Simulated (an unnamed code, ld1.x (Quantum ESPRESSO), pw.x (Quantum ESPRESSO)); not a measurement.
# pw.x on fcc Au: one setting changed

Potential: PAW, ld1.x (Quantum ESPRESSO) 7.5, PBE; core [Kr] 4d10 4f14, reference 5s2 5p6 5d10 6s1 6p0; waves: 5s (bound): rcut 1.20, rcutus 1.35 bohr; 6s (bound): rcut 1.20, rcutus 1.35 bohr; 5p (bound): rcut 1.70, rcutus 2.35 bohr; 6p (bound, empty): rcut 1.70, rcutus 2.35 bohr; 5d (bound): rcut 1.85, rcutus 2.35 bohr; 5d channel at -0.05 Ry: rcut 1.85, rcutus 2.35 bohr; local part: all-electron potential smoothed inside 1.75 bohr (lloc = -2); core correction: Bessel-smoothed model core, default radius (core density twice the valence density); augmentation: PSQ, inside the norm-conserving radii.

The reference run (k-mesh 14³, cutoffs 70/560 Ry, Fermi–Dirac 0.01 Ry, mixing_beta 0.4, conv_thr 1e-9, no spin) gives 0.01 GPa at 18.157 Å³/atom, where all-electron LAPW gives -1.41 GPa. This run, with its own iteration cap, changes smearing to gauss.

```
&control
  calculation='scf', prefix='x', pseudo_dir='./', outdir='./tmp', tstress=.true., disk_io='none'
/
&system
  ibrav=0, nat=1, ntyp=1, ecutwfc=70, ecutrho=560, nbnd=18,
  occupations='smearing', smearing='gauss', degauss=0.01
/
&electrons
  conv_thr=1e-09, mixing_beta=0.4, electron_maxstep=60
/
ATOMIC_SPECIES
Au 1.0 Au.UPF
CELL_PARAMETERS angstrom
  0.00000000 2.08611398 2.08611398
  2.08611398 0.00000000 2.08611398
  2.08611398 2.08611398 0.00000000
ATOMIC_POSITIONS crystal
Au 0.0000 0.0000 0.0000
K_POINTS automatic
14 14 14 0 0 0
```

```bash
pw.x < Au.scf.in > Au.scf.out
```

Q: How does the run end?

A: It converges in 8 iterations; the free energy moves by +8.9 meV/atom and the pressure by -0.08 GPa. Gaussian smearing of the same width is narrower in effect than Fermi–Dirac, so its quadratic term in F is smaller.

```
Message from routine setup:
     using ibrav=0 with symmetry is DISCOURAGED, use correct ibrav instead
     lattice parameter (alat)  =       5.5751  a.u.
     unit-cell volume          =     122.5295 (a.u.)^3
     number of electrons       =        19.00
     number of Kohn-Sham states=           18
     kinetic-energy cutoff     =      70.0000  Ry
     charge density cutoff     =     560.0000  Ry
     scf convergence threshold =      1.0E-09
     Exchange-correlation= SLA  PW   PBX  PBC
     number of k points=   104  Gaussian smearing, width (Ry)=  0.0100
     iteration #  1     ecut=    70.00 Ry     beta= 0.40
     total energy              =    -962.66308685 Ry
     estimated scf accuracy    <       0.05815487 Ry
     iteration #  2     ecut=    70.00 Ry     beta= 0.40
     total energy              =    -962.67320301 Ry
     estimated scf accuracy    <       0.00214024 Ry
     iteration #  3     ecut=    70.00 Ry     beta= 0.40
     total energy              =    -962.67335769 Ry
     estimated scf accuracy    <       0.00086406 Ry
     [... 2 iterations left out ...]
     iteration #  6     ecut=    70.00 Ry     beta= 0.40
     total energy              =    -962.67338854 Ry
     estimated scf accuracy    <       0.00000005 Ry
     iteration #  7     ecut=    70.00 Ry     beta= 0.40
     total energy              =    -962.67338855 Ry
     estimated scf accuracy    <          4.8E-09 Ry
     iteration #  8     ecut=    70.00 Ry     beta= 0.40
     the Fermi energy is    18.7751 ev
!    total energy              =    -962.67338855 Ry
     estimated scf accuracy    <          2.1E-10 Ry
     smearing contrib. (-TS)   =      -0.00023068 Ry
     The total energy is F=E-TS. E is the sum of the following terms:
     one-electron contribution =     -82.43618877 Ry
     hartree contribution      =      56.29623735 Ry
     xc contribution           =    -181.49660094 Ry
     ewald contribution        =    -209.92616938 Ry
     one-center paw contrib.   =    -545.11043613 Ry
     convergence has been achieved in   8 iterations
          total   stress  (Ry/bohr**3)                   (kbar)     P=       -0.79
     Message from routine punch:
     Nothing written, as per user request (disk_io='none')
```

The run took about 26 s on one core of a shared host (Intel(R) Xeon(R) Platinum 8488C, 192 threads, 744 GiB, load 42).
